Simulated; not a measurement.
# TiMnF₆: settings compared

Launch command:

```bash
dft run input.yaml --threads 1 --pin off --max-ram 2560MiB --backend cpu --events-out ev --progress --plain --runs-dir out
```

Input:

```yaml
crystal:
  lattice:
    - [5.42325465, 0.0, 0.0]
    - [-2.71162732, 4.69667922, 0.0]
    - [0.0, -3.13111577, 4.83376631]
  atoms:
    - { symbol: Mn, position: [0.5, 0.0, 0.5], spin: 4.2 }
    - { symbol: Ti, position: [0.0, 0.0, 0.0] }
    - { symbol: F, position: [0.3427, 0.4819, 0.2427] }
    - { symbol: F, position: [0.7608, 0.1035, 0.2427] }
    - { symbol: F, position: [0.1392, 0.9, 0.2427] }
    - { symbol: F, position: [0.6573, 0.5181, 0.7573] }
    - { symbol: F, position: [0.2392, 0.8965, 0.7573] }
    - { symbol: F, position: [0.8608, 0.1, 0.7573] }
kpoints:
  mp_grid: { grid: [5, 5, 5], shift: [0, 0, 0] }
magnetization:
  spin_polarized: true
scf:
  occupations: { method: fermi_dirac }
hamiltonian:
  pseudopotentials: { kind: paw }
  xc: r2scan
  hubbard:
    projectors: all-electron-ortho-atomic
    sites:
      - { species: Mn, l: d, u_eff: 1.04 }
      - { species: Ti, l: d, u_eff: 4.05 }
basis:
  ecutwfc: 500
output:
  forces: true
  stress: true
  eigenvalues: true
relax:
  max_steps: 40
  cell: {}
```

Origin of the cell: a known structure type with other elements, at an estimated volume, so it need not be a known compound.

The smearing width isn't typed, so it takes its default of 0.1 eV.

Output of this run (shortened):

```
Warning: crystal.lattice misses the space group found at crystal.symmetry.tolerance 1.0e-5 in a digit that the deck types, which is why this is a warning: making the lattice exact moves one o […]
Mn: projections on atomic orbitals take those of the free atom [Ne] 3s2 3p6 3d5 4s2, of charge +0.00 (hamiltonian.pseudopotentials.projection_atoms); the dataset's partial waves leave at most […]
Ti: projections on atomic orbitals take those of the free atom [Ne] 3s2 3p6 3d2 4s2, of charge +0.00 (hamiltonian.pseudopotentials.projection_atoms); the dataset's partial waves leave at most […]
F: projections on atomic orbitals take those of the free atom [He] 2s2 2p5, of charge +0.00 (hamiltonian.pseudopotentials.projection_atoms); the dataset's partial waves leave at most 1.6e-8 o […]
Pseudopotentials: kind: paw
Pseudopotential: Mn, paw, valence charge 15, recommended cutoff 500 eV (meta_gga), Mn.paw
Pseudopotential: Ti, paw, valence charge 12, recommended cutoff 500 eV (meta_gga), Ti.paw
Pseudopotential: F, paw, valence charge 7, recommended cutoff 500 eV (meta_gga), F.paw
Functional definition: r2SCAN
  exchange = r2scan_x(k0 = k0, k1 = k1, a1 = a1)
  correlation = r2scan_c
[… 17 lines left out …]
Initial density: superposition of atomic densities (chi_scale 0.1, normalization cell, long waves kept (reshape's long-wave potential 0.05 eV rms))
Starting moments: Σ|m| = 4.2 μB on 1 of 8 sites
Functional: x = r2scan, c = r2scan; τ floored in thin density (d = 2e-4 eV/Å³)
SCF iter   1: F=—  HF=-11291.203601 eV  Δρ=3.38e-1  dr2=2.93e2  dr2_τ=8.62e-1  dr2_m=1.40e1  M=1.458 μB ∫|m|=1.477 μB
SCF iter   2: F=—  HF=-11271.785088 eV  Δρ=9.52e-2  dr2=1.38e1  dr2_τ=7.65e-1  dr2_m=1.60e0  M=4.377 μB ∫|m|=4.386 μB  defer=112  κ⁻¹=1.0e0(r=1)
SCF iter   3: F=—  HF=-11271.075250 eV  Δρ=4.32e-2  dr2=3.05e0  dr2_τ=1.13e-1  dr2_m=8.96e-1  M=5.000 μB ∫|m|=5.009 μB  defer=23  κ⁻¹=9.9e-3(r=2)
SCF iter   4: F=—  HF=-11270.715507 eV  Δρ=1.87e-2  dr2=1.03e0  dr2_τ=1.81e-2  dr2_m=8.33e-3  M=5.000 μB ∫|m|=5.018 μB  defer=56  κ⁻¹=5.2e-4(r=3)
SCF iter   5: F=—  HF=-11272.074766 eV  Δρ=1.25e-2  dr2=5.18e-1  dr2_τ=1.68e-2  dr2_m=7.38e-3  M=4.997 μB ∫|m|=5.021 μB  defer=52
[… 6 lines left out …]
SCF iter  12: F=—  HF=-11273.052135 eV  Δρ=3.60e-5  dr2=2.45e-6  dr2_τ=1.17e-7  dr2_m=8.86e-8  M=5.000 μB ∫|m|=5.032 μB  defer=56  κ⁻¹=1.2e-6(r=7)
SCF iter  13: F=—  HF=-11273.052143 eV  Δρ=1.77e-5  dr2=3.72e-7  dr2_τ=2.19e-8  dr2_m=2.16e-8  M=5.000 μB ∫|m|=5.032 μB  defer=56  κ⁻¹=2.0e-7(r=8)
SCF iter  14: F=—  HF=-11273.052146 eV  Δρ=5.97e-6  dr2=7.94e-8  dr2_τ=2.18e-9  dr2_m=2.33e-9  M=5.000 μB ∫|m|=5.032 μB  κ⁻¹=3.2e-7(r=8)
SCF iter  15: F=—  HF=-11273.052146 eV  Δρ=3.66e-6  dr2=2.24e-8  dr2_τ=6.63e-10  dr2_m=1.00e-9  M=5.000 μB ∫|m|=5.032 μB  κ⁻¹=1.0e-7(r=8)
SCF iter  16: F=-11273.052146 eV  HF=-11273.052146 eV  Δρ=1.06e-6  dr2=2.33e-9  dr2_τ=8.36e-11  dr2_m=3.14e-11  M=5.000 μB ∫|m|=5.032 μB
relax step   1: F+E_penalty+E_count = -11273.052146 eV  Δ(F+E_penalty+E_count) = +0.000e0 eV  max|allowed force component| = 1.200e0 eV/Å  Δτ_max = 0.0000 Å  P = -10.461 GPa  Ω = 123.122 Å³ […]
relax step   2: F+E_penalty+E_count = -11273.624465 eV  Δ(F+E_penalty+E_count) = -5.723e-1 eV  max|allowed force component| = 4.310e-1 eV/Å  Δτ_max = 0.0368 Å  P = -3.503 GPa  Ω = 115.271 Å³ […]
relax step   3: F+E_penalty+E_count = -11273.675064 eV  Δ(F+E_penalty+E_count) = -5.060e-2 eV  max|allowed force component| = 1.457e-1 eV/Å  Δτ_max = 0.0179 Å  P = +1.050 GPa  Ω = 111.635 Å³ […]
relax step   4: F+E_penalty+E_count = -11273.678837 eV  Δ(F+E_penalty+E_count) = -3.772e-3 eV  max|allowed force component| = 6.418e-3 eV/Å  Δτ_max = 0.0046 Å  P = -0.074 GPa  Ω = 112.355 Å³ […]
relax step   5: F+E_penalty+E_count = -11273.679013 eV  Δ(F+E_penalty+E_count) = -1.757e-4 eV  max|allowed force component| = 2.820e-3 eV/Å  Δτ_max = 0.0014 Å  P = -0.010 GPa  Ω = 112.249 Å³ […]
relax step   6: F+E_penalty+E_count = -11273.667609 eV  Δ(F+E_penalty+E_count) = +1.140e-2 eV  max|allowed force component| = 3.136e-3 eV/Å  Δτ_max = 0.0000 Å  P = +0.040 GPa  Ω = 112.249 Å³  stress off target by 5.50e-2 GPa […]
relax step   7: F+E_penalty+E_count = -11273.667647 eV  Δ(F+E_penalty+E_count) = -3.833e-5 eV  max|allowed force component| = 1.321e-3 eV/Å  Δτ_max = 0.0015 Å  P = +0.007 GPa  Ω = 112.237 Å³ […]
relax step   8: F+E_penalty+E_count = -11273.667622 eV  Δ(F+E_penalty+E_count) = +2.494e-5 eV  max|allowed force component| = 1.315e-3 eV/Å  Δτ_max = 0.0000 Å  P = +0.007 GPa  Ω = 112.237 Å³  stress off target by 8.92e-3 GPa […]
SCF 1 converged in 17 iterations: F = -11273.667622 eV  dr2 = 2.18e-9
a single-point calculation of the run's input, under the relaxation's own `scf.mixing.negative_modes` where the relaxation goes by `scf.lower_state_search: light` itself or types `scf.max_ite […]
SCF converged after 5 iterations
Stability not checked: this state was not tested for a lower state beside it, because the mixer in use, unlike msr1, does not test its closes by its own steps (another_mixer; see scf.mixing.algorithm and scf.lower_state_search)
Magnetization: 5.0000 μB (37.0000 up, 32.0000 down)
Absolute magnetization: 5.0167 μB (∫|ρ↑−ρ↓|, with the PAW one-centre terms)
Spin contamination: 0.0044 ħ² per cell (⟨S²⟩ above its minimum at these occupations)
Per-site moments (μB) at R_I (Å): [(4.241667, 0.866093), (0.061630, 0.776700), (0.018485, 0.776700), (0.018485, 0.776700), (0.018485, 0.776700), (0.018485, 0.776700), (0.018485, 0.776700), (0.018485, 0.776700)]
Free energy (F): -11273.667622 eV
Harris-Foulkes:  -11273.667622 eV  (|F-HF|=5.46e-11)
Internal energy: -11273.667613 eV  (E = F + TS)
E sigma→0 (E₀):  -11273.667618 eV
Entropy (-TS):   -0.000009 eV (-0.001 meV/atom)
Fermi energy:    4.567399 eV
--- Per-component energies (eV) ---
  E_band       = -1022.609438
  E_kinetic    = 1814.348377
  E_local      = -8049.570596  (includes V_loc(G=0)·N_el)
  E_nonlocal   = 695.046702
  E_hartree    = 3176.157857
  E_xc         = -674.017282
  E_vxc        = -985.909637  (∫ρ·V_xc dr)
  E_hubbard    = 3.061540  (on-site DFT+U / exact-exchange correction)
  E_vhub       = -0.219330  (the Hubbard potential's part of the band-sum identity)
  E_paw        = -3591.613113  (= ΣΔE_a)
  E_vpaw       = -920.324397  (= ΣTr[D̂ρ^β])
  E_aug_tail   = 0.006376  (compensation charges beyond the density's cutoff)
  E_vtau       = 71.697196  (kinetic-family band-sum trace: ∫τ·v_τ [+ j·A + Jᵃ·Aᵃ] dr)
  E_ewald      = -4646.362624
  E_core_change = -0.724849  (= ΣΔE_core)
  E_smearing   = -0.000009  (= −TS)
  Σ components = -11273.667622   (vs F -11273.667622, Δ=0.00e0)
--- Forces (eV/Å), atoms counted from 1 ---
  atom   1  Mn     0.000000     0.000000     0.000000
  atom   2  Ti     0.000000     0.000000     0.000000
  atom   3  F      0.000493    -0.001234    -0.000705
  atom   4  F      0.000822     0.001044    -0.000705
  atom   5  F     -0.001315     0.000190    -0.000705
  atom   6  F     -0.000493     0.001234     0.000705
  atom   7  F     -0.000822    -0.001044     0.000705
  atom   8  F      0.001315    -0.000190     0.000705
  max |Σ_I F_I| component: 1.95e-18 eV/Å
--- Stress (GPa, compression-positive) ---
        0.008923      -0.000000      -0.000000
        0.000000       0.008923      -0.000000
       -0.000000      -0.000000       0.002028
  P = ⅓ Tr σ = 0.0066 GPa (0.066 kbar)
--- Relaxed structure (6 steps of the walk, 6 accepted, 2 SCFs on fresh bases) ---
  F+E_penalty+E_count = -11273.667622 eV   max|allowed force component| = 1.315e-3 eV/Å   (the final SCF, on the basis selected at the relaxed cell)
  cell:  # Å, volume = 112.2367 Å³
    - [5.291986, -2.816e-9, -1.824e-9]
    - [-2.645993, 4.582994, -1.757e-6]
    - [-3.070e-11, -3.055328, 4.627719]
  atoms:
    - { symbol: Mn, position: [0.5, 0.0, 0.500000] }
    - { symbol: Ti, position: [0.0, -1.406e-19, -3.841e-19] }
    - { symbol: F, position: [0.337403, 0.470601, 0.235530] }
    - { symbol: F, position: [0.764929, 0.102332, 0.235530] }
    - { symbol: F, position: [0.133198, 0.898127, 0.235530] }
    - { symbol: F, position: [0.662597, 0.529399, 0.764470] }
    - { symbol: F, position: [0.235071, 0.897668, 0.764470] }
    - { symbol: F, position: [0.866802, 0.101873, 0.764470] }
```

The same input was run again with these changes:

1. `scf.occupations.width` default → 0.001; `scf.occupations.method` fermi_dirac → gaussian
2. `hamiltonian.xc` r2scan → pbesol; `hamiltonian.hubbard` { projectors: all-electron-ortho-atomic, sites: [{ species: Mn, l: d, u_eff: 1.04 }, { species: Ti, l: d, u_eff: 4.05 }] } → { sites: [{ species: Ti, l: d, u_eff: 6.0 }], double_counting: amf }
3. `basis.xc_grid` default → 4; `scf.mixing.algorithm` default → anderson; `scf.mixing.beta` default → 0.05; `hamiltonian.xc` r2scan → revpbe
4. `kpoints.mp_grid.grid` [5, 5, 5] → [3, 3, 3]; `basis.ecutwfc` 500 → "250 eV"

| run | end | SCF iterations | volume (Å³/atom) | max force component (eV/Å) | moment (μB) | ΔE(σ→0) (meV/atom) |
| --- | --- | --- | --- | --- | --- | --- |
| base | converged | 88 | 14.03 | 0.001 | 5.00 | 0 |
| 1 | converged | 89 | 14.03 | 0.001 | 5.00 | 0.00 |
| 2 | converged | 93 | 14.53 | 0.002 | 5.00 | – |
| 3 | converged | 237 | 16.73 | 0.004 | 5.00 | – |
| 4 | relaxation steps ran out | 380 | – | – | – | – |

Energies are compared only where functional, datasets, charge and starting cell are the same.

Caveats of the base run: one start, so the magnetic state may not be the lowest; the end state was compared with a single point and may differ; the relaxation held the start's symmetry, so the end may be a saddle point.

Run 3: forces of this functional can be a tenth off on datasets made under PBE; the exchange-correlation potential is rough where the density is thin.

The base run took 3.5 min on 1 thread of Intel(R) Xeon(R) 6975P-C (Granite Rapids) (shared host), peak memory 1 GiB, from the program's own first density.
